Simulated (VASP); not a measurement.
Crystal: BaCu.

```
Ba Cu
1.0
     0.00000    2.98757    2.98757
     2.98757    0.00000    2.98757
     2.98757    2.98757    0.00000
Ba Cu
1 1
Direct
  0.00000 0.00000 0.00000
  0.50000 0.50000 0.50000
```

The cell was built by a generator and needn't be a form met in nature.

Base run:

| Quantity | Value |
| --- | --- |
| Program | VASP 6.6.1 |
| Functional | TPSS |
| Potentials or basis | VASP PAW PBE potentials, release 64 (Ba_sv, Cu) |
| Cutoff | 520 eV |
| k mesh | 8 × 8 × 8 |
| Occupations | fermi-dirac, width 0.05 eV |
| Spin | no spin polarisation |

Its results: pressure 10.7 GPa.

**Question.** The run is repeated on the same cell with these changes: functional from TPSS to r2SCAN. What comes out?

**Answer.** Pressure 11.7 GPa.

Caveats: the PAW data sets were made with another functional, which shifts forces and pressure a little.

Wall times with 2 atoms in the input: r2SCAN band structure, 3 min; TPSS band structure, 3.6 min. They ran on one MPI rank of Intel Xeon Platinum 8488C (Sapphire Rapids). This isn't a like-for-like benchmark. The hosts were shared with other jobs.
